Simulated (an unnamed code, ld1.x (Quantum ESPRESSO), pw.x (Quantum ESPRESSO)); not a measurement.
# nitrogen (N): does the ultrasoft potential hold in the solid?

ld1.x (Quantum ESPRESSO) 7.5 input, shortened:

```
&input
   title='N', zed=7., rel=1, dft='PW', iswitch=3,
   config='[He] 2s2 2p1 3d-2'
 /
 &inputp
   pseudotype=3, tm=.true., lloc=-2, rcloc=1.90,
   nlcc=.false.,
   which_augfun='PSQ', rmatch_augfun=0.70
 /
6
2S  1  0   2.00   0.00  0.65  0.85  0.0
2S  1  0   0.00  -1.20  0.65  0.85  0.0
2P  2  1   1.00   0.00  1.90  2.45  0.0
2P  2  1   0.00   1.55  1.90  2.45  0.0
3D  3  2  -2.00   0.05  1.85  2.20  0.0
3D  3  2  -2.00   1.90  1.85  2.20  0.0
 &test
   configts(1)='2s2 2p1'
 /
```

Atomic tests: configuration tests: test run stopped at test 1 of 9 (negative rho); lowest eigenvalue of the overlap operator: -0.80 (s channel); it is negative, so in a basis up to 400 Ry S is not positive definite; density cutoff estimated by the generator: 703 Ry.

Crystal test: fcc N in pw.x 7.5, no spin, 18³ k-points, Fermi–Dirac smearing 0.01 Ry, cutoffs 40/900 Ry. The lattice is a test structure that the element need not adopt, and mesh and smearing are coarse. Spin polarisation is left out.

pw.x input:

```
&control
  calculation='scf', prefix='x', pseudo_dir='./', outdir='./tmp', tstress=.true., disk_io='low'
/
&system
  ibrav=0, nat=1, ntyp=1, ecutwfc=40, ecutrho=900, nbnd=9,
  occupations='smearing', smearing='fd', degauss=0.01
/
&electrons
  conv_thr=1e-09, mixing_beta=0.4, electron_maxstep=70
/
ATOMIC_SPECIES
N 1.0 N.UPF
CELL_PARAMETERS angstrom
  0.00000000 1.52326687 1.52326687
  1.52326687 0.00000000 1.52326687
  1.52326687 1.52326687 0.00000000
ATOMIC_POSITIONS crystal
N 0.0000 0.0000 0.0000
K_POINTS automatic
18 18 18 0 0 0
```

```bash
pw.x < N.scf.in > N.scf.out
```

**Question.** How does the run end?

**Answer.** Failed (cdiaghg: S matrix not positive definite). The atomic test gives a lowest overlap eigenvalue of -0.80 in the s channel. The largest radius (2.45 bohr) exceeds half the bond length (2.04 bohr), so the spheres overlap, which is one possible source of error among others. The ghost test of this file was not conclusive. Its overlap operator is not positive definite. Atomic configuration tests: test run stopped at test 1 of 9 (negative rho). The log shows:

```
Message from routine setup:
     using ibrav=0 with symmetry is DISCOURAGED, use correct ibrav instead
     lattice parameter (alat)  =       4.0709  a.u.
     unit-cell volume          =      47.7040 (a.u.)^3
     number of electrons       =         5.00
     number of Kohn-Sham states=            9
     kinetic-energy cutoff     =      40.0000  Ry
     charge density cutoff     =     900.0000  Ry
     scf convergence threshold =      1.0E-09
     Exchange-correlation= PW
     number of k points=   195  Fermi-Dirac smearing, width (Ry)=  0.0100
     iteration #  1     ecut=    40.00 Ry     beta= 0.40
     total energy              =     -19.33664654 Ry
     estimated scf accuracy    <       0.32176982 Ry
     iteration #  2     ecut=    40.00 Ry     beta= 0.40
     total energy              =     -19.31666655 Ry
     estimated scf accuracy    <       0.05930700 Ry
     iteration #  3     ecut=    40.00 Ry     beta= 0.40
     total energy              =     -19.32674018 Ry
     estimated scf accuracy    <       0.00028216 Ry
     iteration #  4     ecut=    40.00 Ry     beta= 0.40
     c_bands:  1 eigenvalues not converged
     total energy              =     -19.32740964 Ry
     estimated scf accuracy    <       0.00018006 Ry
     iteration #  5     ecut=    40.00 Ry     beta= 0.40
     total energy              =     -19.32743647 Ry
     estimated scf accuracy    <       0.00000253 Ry
     iteration #  6     ecut=    40.00 Ry     beta= 0.40
     Error in routine cdiaghg (33):
     S matrix not positive definite
```
